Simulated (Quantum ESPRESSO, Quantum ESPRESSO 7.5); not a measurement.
**2H-MoTe2, 1 layer against a metal electrode, stepped through the charge of the slab**

Wanted: a table for 2H-MoTe2, 1 layer against a metal electrode against the charge of the slab, and what can be fitted to it.

Program: Quantum ESPRESSO 7.5. Level of theory: plane-wave DFT, PBE, GBRV ultrasoft pseudopotentials (geometry by pw.x at PBE-D3(BJ), GBRV ultrasoft). Results are calculated unless marked as measured.

### 1. Starting point

The cell holds 3 atoms: 2 Te and 1 Mo. Its edges and angles: a = 3.550 Å, b = 3.550 Å, c = 19.774 Å, α = 90.0°, β = 90.0°, γ = 120.0°. It derives from MoTe2. Vacuum lies along c.

Set-up: The slab is relaxed neutral under PBE-D3(BJ), then held. ESM with bc3: vacuum below and a metal electrode about 6 Å above the top atoms. Fermi-Dirac smearing of 0.004 Ry and a dense mesh. Charges are set per cell from the starting area.

Members 2, 3, 4.5, 6, 7 and 8 took the same steps and show in the table alone.

### 2. Relaxing cell and ions of the reference

What the set-up leaves free in this member is relaxed.

ref.relax.in

```
&control
  prefix = 'ref.relax'
  outdir = './out'
  pseudo_dir = './pseudo'
  nstep = 80
  forc_conv_thr = 0.0004
  calculation = 'vc-relax'
  etot_conv_thr = 1e-06
/
&system
  ibrav = 0
  nat = 3
  ntyp = 2
  ecutwfc = 50
  ecutrho = 250
  vdw_corr = 'grimme-d3'
  dftd3_version = 4
  occupations = 'smearing'
  smearing = 'fd'
  degauss = 0.004
/
&electrons
  conv_thr = 1e-09
  mixing_beta = 0.4
  electron_maxstep = 120
  mixing_mode = 'plain'
/
&ions
/
&cell
  cell_dofree = '2Dxy'
  press_conv_thr = 0.3
/
ATOMIC_SPECIES
  Te  127.6000  te_pbe_v1.uspp.F.UPF
  Mo  95.9500  mo_pbe_v1.uspp.F.UPF
CELL_PARAMETERS angstrom
  3.55000000000000 0.00000000000000 0.00000000000000
  -1.77500000000000 3.07439018343476 0.00000000000000
  0.00000000000000 0.00000000000000 19.77410263064833
ATOMIC_POSITIONS crystal
  Te  0.333333333300 0.666666666700 0.404569559966
  Mo  0.000000000000 0.000000000000 0.500000000000
  Te  0.333333333300 0.666666666700 0.595430440034
K_POINTS automatic
  12 12 1 0 0 0
```

On the command line:

```
OMP_NUM_THREADS=1 mpirun -n 4 pw.x -nk 4 -in ref.relax.in > ref.relax.out
```

The program printed:

```text
Program PWSCF v.7.5 starts
[citation notice left out]

     Parallel version (MPI & OpenMP), running on       4 processor cores
     Number of MPI processes:                 4
     Threads/MPI process:                     1

     MPI processes distributed on     1 nodes
[...]
Current dimensions of program PWSCF are:
     Max number of different atomic species (ntypx) = 10
     Max number of k-points (npk) =  40000
     Max angular momentum in pseudopotentials (lmaxx) =  4
     Message from routine setup:
     using ibrav=0 with symmetry is DISCOURAGED, use correct ibrav instead

     K-points division:     npool     =       4
     Subspace diagonalization in iterative solution of the eigenvalue problem:
     a serial algorithm will be used

     G-vector sticks info
     --------------------
     sticks:   dense  smooth     PW     G-vecs:    dense   smooth      PW
     Sum         769     613    187                97101    69349   11221

     Using Slab Decomposition

     bravais-lattice index     =            0
     lattice parameter (alat)  =       6.7085  a.u.
     unit-cell volume          =    1456.4002 (a.u.)^3
     number of atoms/cell      =            3
     number of atomic types    =            2
     number of electrons       =        26.00
     number of Kohn-Sham states=           17
     kinetic-energy cutoff     =      50.0000  Ry
     charge density cutoff     =     250.0000  Ry
     scf convergence threshold =      1.0E-09
     mixing beta               =       0.4000
     number of iterations used =            8  plain     mixing
     energy convergence thresh.=      1.0E-06
     force convergence thresh. =      4.0E-04
     press convergence thresh. =      3.0E-01
     Exchange-correlation= SLA  PW   PBE  PBE
                           (   1   4   3   4   0   0   0)
     nstep                     =           80

     celldm(1)=   6.708528  celldm(2)=   0.000000  celldm(3)=   0.000000
     celldm(4)=   0.000000  celldm(5)=   0.000000  celldm(6)=   0.000000

     crystal axes: (cart. coord. in units of alat)
               a(1) = (   1.000000   0.000000   0.000000 )
               a(2) = (  -0.500000   0.866025   0.000000 )
               a(3) = (   0.000000   0.000000   5.570170 )

     reciprocal axes: (cart. coord. in units 2 pi/alat)
               b(1) = (  1.000000  0.577350 -0.000000 )
               b(2) = (  0.000000  1.154701  0.000000 )
               b(3) = (  0.000000 -0.000000  0.179528 )

     PseudoPot. # 1 for Te read from file:
     ./pseudo/te_pbe_v1.uspp.F.UPF
     Pseudo is Ultrasoft + core correction, Zval =  6.0
     Generated by new atomic code, or converted to UPF format
     Using radial grid of  891 points,  5 beta functions with:
                l(1) =   0
                l(2) =   0
                l(3) =   1
                l(4) =   1
                l(5) =   2
     Q(r) pseudized with  6 coefficients,  rinner =    1.800   1.800   1.800
                                                       1.800   1.800

     PseudoPot. # 2 for Mo read from file:
     ./pseudo/mo_pbe_v1.uspp.F.UPF
     Pseudo is Ultrasoft + core correction, Zval = 14.0
     Generated by new atomic code, or converted to UPF format
     Using radial grid of  889 points,  6 beta functions with:
                l(1) =   0
                l(2) =   0
                l(3) =   1
                l(4) =   1
                l(5) =   2
                l(6) =   2
     Q(r) pseudized with  6 coefficients,  rinner =    1.000   1.000   1.000
                                                       1.000   1.000

     atomic species   valence    mass     pseudopotential
     Te                6.00   127.60000     Te( 1.00)
     Mo               14.00    95.95000     Mo( 1.00)

     12 Sym. Ops. (no inversion) found

   Cartesian axes

     site n.     atom                  positions (alat units)
         1        Te     tau(   1) = (  -0.0000000   0.5773503   2.2535211  )
         2        Mo     tau(   2) = (   0.0000000   0.0000000   2.7850849  )
         3        Te     tau(   3) = (  -0.0000000   0.5773503   3.3166486  )

     --------------------------------------------
     DFT-D3 Dispersion Correction (3-body terms):
     --------------------------------------------
       Reference C6 values for interpolation:

         atom   Coordination number   C6
         Mo         0.000          1691.79
         Mo         1.942          1004.01
         Mo        11.056           674.22
         Te         0.000           851.07
         Te         0.981           850.20
         Te         1.964           837.16

       Values used:

         atom   Coordination number  R0_AB[au]  C6      C8
         Te         4.398            3.676    837.16  84978.05
         Mo         7.294            3.547    674.22  77634.20
         Te         4.398            3.676    837.16  84978.05

         Molecular C6 ( Ry / a.u.^6 ) =      7025.83

     number of k points=    19  Fermi-Dirac smearing, width (Ry)=  0.0040
                       cart. coord. in units 2pi/alat
        k(    1) = (   0.0000000   0.0000000   0.0000000), wk =   0.0138889
        k(    2) = (   0.0000000   0.0962250   0.0000000), wk =   0.0833333
        k(    3) = (   0.0000000   0.1924501   0.0000000), wk =   0.0833333
        k(    4) = (   0.0000000   0.2886751   0.0000000), wk =   0.0833333
        k(    5) = (   0.0000000   0.3849002   0.0000000), wk =   0.0833333
        k(    6) = (   0.0000000   0.4811252   0.0000000), wk =   0.0833333
        k(    7) = (   0.0000000  -0.5773503   0.0000000), wk =   0.0416667
        k(    8) = (   0.0833333   0.1443376   0.0000000), wk =   0.0833333
        k(    9) = (   0.0833333   0.2405626   0.0000000), wk =   0.1666667
        k(   10) = (   0.0833333   0.3367877   0.0000000), wk =   0.1666667
[...]
k(   19) = (   0.3333333   0.5773503   0.0000000), wk =   0.0277778

     Dense  grid:    97101 G-vectors     FFT dimensions: (  36,  36, 192)

     Smooth grid:    69349 G-vectors     FFT dimensions: (  32,  32, 180)

     Estimated max dynamical RAM per process >     159.67 MB

     Estimated total dynamical RAM >     567.56 MB

     Initial potential from superposition of free atoms

     starting charge      25.9985, renormalised to      26.0000

     negative rho (up, down):  2.342E-03 0.000E+00
     Starting wfcs are   21 randomized atomic wfcs

     total cpu time spent up to now is        3.0 secs

     per-process dynamical memory:    82.8 Mb

     Self-consistent Calculation

     iteration #  1     ecut=    50.00 Ry     beta= 0.40
[...]
Davidson diagonalization with overlap
     ethr =  1.00E-06,  avg # of iterations =  6.0

     negative rho (up, down):  2.272E-03 0.000E+00

     total cpu time spent up to now is       43.1 secs

     total energy              =    -192.47325339 Ry
     estimated scf accuracy    <       0.00043940 Ry

[...]
iteration #  8     ecut=    50.00 Ry     beta= 0.40
[...]
negative rho (up, down):  2.266E-03 0.000E+00

[...]
End of self-consistent calculation

[...]
the Fermi energy is     0.9464 ev

!    total energy              =    -192.47343844 Ry
     estimated scf accuracy    <          3.8E-10 Ry
     smearing contrib. (-TS)   =      -0.00000029 Ry
     internal energy E=F+TS    =    -192.47343815 Ry

     The total energy is F=E-TS. E is the sum of the following terms:
     one-electron contribution =    -838.74235687 Ry
     hartree contribution      =     420.77009080 Ry
     xc contribution           =     -48.27012439 Ry
     ewald contribution        =     273.85393377 Ry
     DFT-D3 Dispersion         =      -0.08498147 Ry

     convergence has been achieved in   8 iterations

     negative rho (up, down):  2.266E-03 0.000E+00

     Forces acting on atoms (cartesian axes, Ry/au):

     atom    1 type  1   force =     0.00000000   -0.00000000    0.01558527
     atom    2 type  2   force =     0.00000000    0.00000000    0.00000000
     atom    3 type  1   force =     0.00000000    0.00000000   -0.01558527

     Total force =     0.022041     Total SCF correction =     0.000018

     Computing stress (Cartesian axis) and pressure

     negative rho (up, down):  2.266E-03 0.000E+00
          total   stress  (Ry/bohr**3)                   (kbar)     P=       -7.80
  -0.00004142  -0.00000000   0.00000000           -6.09       -0.00        0.00
   0.00000000  -0.00004142  -0.00000000            0.00       -6.09       -0.00
   0.00000000  -0.00000000  -0.00007617            0.00       -0.00      -11.20

     Energy error            =      2.3E-03 Ry
     Gradient error          =      1.6E-02 Ry/Bohr
     Cell gradient error     =      6.1E+00 kbar

     number of scf cycles    =   3
     number of bfgs steps    =   2

     enthalpy           old  =    -192.4711834256 Ry
     enthalpy           new  =    -192.4734384411 Ry

     CASE: enthalpy          _new < enthalpy          _old

     new trust radius        =       0.0540454251 bohr
     new conv_thr            =       0.0000000004 Ry

     new unit-cell volume =   1431.21056 a.u.^3 (   212.08352 Ang^3 )
     density =      2.74938 g/cm^3

CELL_PARAMETERS (angstrom)
   3.519166033   0.000000000   0.000000000
  -1.759583017   3.047687185   0.000000000
   0.000000000   0.000000000  19.774102631

ATOMIC_POSITIONS (crystal)
Te               0.3333333333        0.6666666667        0.4081451062
Mo               0.0000000000        0.0000000000        0.5000000000
Te               0.3333333333        0.6666666667        0.5918548938

[...]
NEW-OLD atomic charge density approx. for the potential
     New effective cutoffs (rho, wfc):  253.96   50.87

     negative rho (up, down):  2.213E-03 0.000E+00

     total cpu time spent up to now is       54.4 secs

     per-process dynamical memory:    87.7 Mb

[...]
!    total energy              =    -192.47441797 Ry
[...]
Total force =     0.002202     Total SCF correction =     0.000024
[...]
number of bfgs steps    =   3
[...]
new trust radius        =       0.0046114303 bohr
[...]
!    total energy              =    -192.47442568 Ry
[...]
Total force =     0.000086     Total SCF correction =     0.000013
[...]
number of bfgs steps    =   4
[...]
new trust radius        =       0.0003212831 bohr
[...]
!    total energy              =    -192.47442584 Ry
[...]
Total force =     0.000143     Total SCF correction =     0.000004
[...]
Self-consistent Calculation

     iteration #  1     ecut=    50.00 Ry     beta= 0.40
     Davidson diagonalization with overlap
     ethr =  1.00E-06,  avg # of iterations = 10.7

     negative rho (up, down):  2.469E-03 0.000E+00

     total cpu time spent up to now is       98.0 secs

     total energy              =    -192.18769886 Ry
     estimated scf accuracy    <       0.62138867 Ry

[...]
iteration # 16     ecut=    50.00 Ry     beta= 0.40
[...]
negative rho (up, down):  2.375E-03 0.000E+00

[...]
End of self-consistent calculation

          k = 0.0000 0.0000 0.0000 (  8587 PWs)   bands (ev):

   -60.3284 -34.4914 -34.3542 -34.3542 -12.2864 -11.3735  -4.6464  -1.4629
    -1.2108  -1.2108  -0.4387  -0.4387  -0.1451   3.5173   3.5173   3.7727
     3.7727

          k =-0.0000 0.0970 0.0000 (  8591 PWs)   bands (ev):

   -60.3277 -34.4896 -34.3629 -34.3562 -12.1892 -11.3047  -4.5393  -1.6202
    -1.4330  -1.1307  -0.5705  -0.3911  -0.1470   3.1108   3.1956   3.5615
     3.6001

          k =-0.0000 0.1941 0.0000 (  8591 PWs)   bands (ev):

   -60.3260 -34.4846 -34.3864 -34.3618 -11.9068 -11.1050  -4.2429  -2.0265
    -2.0030  -0.9040  -0.8914  -0.4857  -0.2104   2.3273   2.5860   3.0820
     3.7748

          k =-0.0000 0.2911 0.0000 (  8579 PWs)   bands (ev):

   -60.3236 -34.4779 -34.4184 -34.3694 -11.4697 -10.7987  -3.8762  -2.8130
    -2.5922  -1.2648  -0.8421  -0.5747  -0.4220   1.8519   2.5726   2.6057
     3.9251

          k =-0.0000 0.3882 0.0000 (  8559 PWs)   bands (ev):

   -60.3212 -34.4711 -34.4502 -34.3769 -10.9445 -10.4385  -4.0719  -3.3445
    -3.1472  -1.5874  -1.1431  -0.5947  -0.2226   1.8298   2.1750   3.0038
     4.0066

          k =-0.0000 0.4852 0.0000 (  8545 PWs)   bands (ev):

   -60.3195 -34.4733 -34.4662 -34.3824 -10.4665 -10.1236  -4.7741  -3.9905
    -3.0067  -1.8001  -1.2864  -0.4977   0.0451   1.9472   2.0116   3.4370
     4.0361

[...]
the Fermi energy is     0.9704 ev

!    total energy              =    -192.47441956 Ry
     estimated scf accuracy    <          1.7E-12 Ry
     smearing contrib. (-TS)   =      -0.00000019 Ry
     internal energy E=F+TS    =    -192.47441938 Ry

     The total energy is F=E-TS. E is the sum of the following terms:
     one-electron contribution =    -849.19839539 Ry
     hartree contribution      =     426.02139717 Ry
     xc contribution           =     -48.32001846 Ry
     ewald contribution        =     279.10870612 Ry
     DFT-D3 Dispersion         =      -0.08610883 Ry

     convergence has been achieved in  16 iterations

     negative rho (up, down):  2.375E-03 0.000E+00

     Forces acting on atoms (cartesian axes, Ry/au):

     atom    1 type  1   force =     0.00000000   -0.00000000   -0.00008768
     atom    2 type  2   force =     0.00000000    0.00000000    0.00000000
     atom    3 type  1   force =     0.00000000   -0.00000000    0.00008768

     Total force =     0.000124     Total SCF correction =     0.000001

     Computing stress (Cartesian axis) and pressure

     negative rho (up, down):  2.375E-03 0.000E+00
          total   stress  (Ry/bohr**3)                   (kbar)     P=       -0.14
  -0.00000133  -0.00000000  -0.00000000           -0.20       -0.00       -0.00
  -0.00000000  -0.00000133  -0.00000000           -0.00       -0.20       -0.00
  -0.00000000   0.00000000  -0.00000018           -0.00        0.00       -0.03

[...]
=------------------------------------------------------------------------------=
   JOB DONE.
=------------------------------------------------------------------------------=
```

Wall time 2 min (4 MPI ranks of Intel Xeon Platinum 8375C at 2.90GHz (Ice Lake), shared host); peak memory 0.76 GiB.

Step by step:

```csv
step,energy less that of the first step (eV),largest force (eV/Å),volume (Å³)
1,0.0000,0.9741,215.82
2,-0.0420,0.7117,214.77
3,-0.0727,0.4007,213.60
4,-0.0860,0.0400,212.08
5,-0.0861,0.0016,212.19
6,-0.0862,0.0026,212.18
7,-0.0861,0.0023,212.18
```

```csv
cell as run,before,after,change
a (Å),3.550,3.520,-0.8 %
b (Å),3.550,3.520,-0.8 %
```

The atoms that moved most (Å, along periodic axes as changes of fractional coordinates times the final cell, across vacuum about the mean position):

```csv
atom,dx,dy,dz,length
Te1,0.000,0.000,0.068,0.068
Te3,0.000,0.000,-0.068,0.068
```

Final coordinates:

```
CELL_PARAMETERS angstrom
3.51993 0.00000 0.00000
-1.75997 3.04835 0.00000
0.00000 0.00000 19.77410
ATOMIC_POSITIONS crystal
Te 0.33333 0.66667 0.40802
Mo 0.00000 0.00000 0.50000
Te 0.33333 0.66667 0.59198
```

 The last row is no step: it is a fresh SCF in the final cell with a new plane-wave basis, +0 meV from the row before.

This step gave:

| Quantity | Value |
| --- | --- |
| free energy | -2618.7479 eV |
| Fermi energy | 0.9704 eV |

[end of part 1 of 3]

[Logs are printed without paths, hosts, clocks, repeated set-up lines and the standing remarks that a program may print on its own settings, such as how far it seeks lower states.]

[Hosts, paths, dates, database ids (printed as entryN), source tags and the programs' standing remarks are cut or masked in the printed files.]

[Maps of the electrostatic potential energy from the unnamed code leave out the sawtooth potential of an applied field or a dipole correction, so their vacuum need not be flat; planar profiles and work functions include it.]
